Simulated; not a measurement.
BeS as a honeycomb monolayer, relaxed with r2SCAN in a PAW code. The sheet's in-plane cell has a = 3.449 Å, b = 3.449 Å (γ = 120.0°), and its outermost atoms lie 0.00 Å apart along the normal. Be is surrounded by 3 S at 1.99 Å; S is surrounded by 3 Be at 1.99 Å.

The axes x, y and z are those of this cell:
```
CELL_PARAMETERS angstrom
3.44874 0.00000 0.00000
-1.72437 2.98670 0.00000
0.00000 0.00000 24.60000
ATOMIC_POSITIONS crystal
Be 0.33333 0.66667 0.33333
S 0.66667 0.33333 0.33333
```
The sheet repeats along a and b alone.

Unstrained: With PBE the valence top lies at K and the conduction bottom at M, 4.476 eV higher; the smallest vertical gap, at K, is 4.611 eV. With r2SCAN the valence top lies at K and the conduction bottom at M, 5.061 eV higher; the smallest vertical gap, at K, is 5.248 eV. The HSE06 gap is indirect, 5.596 eV (K to M), below the direct gap of 5.787 eV at K. Meshes: PBE 12×12×1, r2SCAN 12×12×1, HSE06 6×6×1. Strains are changes of length per length, and xy shears are angles. After each strain the atoms were relaxed again with r2SCAN within the symmetry that the strain leaves, so tilts or polar shifts that break it weren't tested; points keep the names that they have in the unstrained zone. No spin polarisation and no zero-point or thermal motion; the cell was built from a prototype and may be hypothetical.

Task: Apply uniaxial -4.0 % along x, other directions held. How far does the gap move, against the unstrained cell?

Result: PBE: the gap goes from 4.476 to 4.340 eV (-0.136 eV). r2SCAN: the gap goes from 5.061 to 4.906 eV (-0.155 eV). HSE06: the gap goes from 5.596 to 5.446 eV (-0.150 eV). The r2SCAN energy rises by 22.4 meV an atom.

Task: Apply in-plane biaxial -5.0 %. How far does the gap move, against the unstrained cell?

Result: PBE: the gap goes from 4.476 to 4.435 eV (-0.041 eV). r2SCAN: the gap goes from 5.061 to 4.997 eV (-0.064 eV). HSE06: the gap goes from 5.596 to 5.540 eV (-0.056 eV). The r2SCAN energy rises by 105.1 meV an atom.

Task: Estimate what uniaxial -1.5 % along y, other directions held does to the gap.

Result: PBE: the gap goes from 4.476 to 4.453 eV (-0.023 eV). r2SCAN: the gap goes from 5.061 to 5.033 eV (-0.028 eV). HSE06: the gap goes from 5.596 to 5.570 eV (-0.026 eV). The r2SCAN energy rises by 3.0 meV an atom.

Task: Estimate what xy shear, engineering strain (angle) +2.0 % does to the gap.

Result: PBE: the gap goes from 4.476 to 4.428 eV (-0.048 eV). r2SCAN: the gap goes from 5.061 to 5.008 eV (-0.053 eV). HSE06: the gap goes from 5.596 to 5.544 eV (-0.052 eV). The r2SCAN energy rises by 1.6 meV an atom.

The meshes of the hybrids are coarse, so their gaps aren't converged to the digits shown.
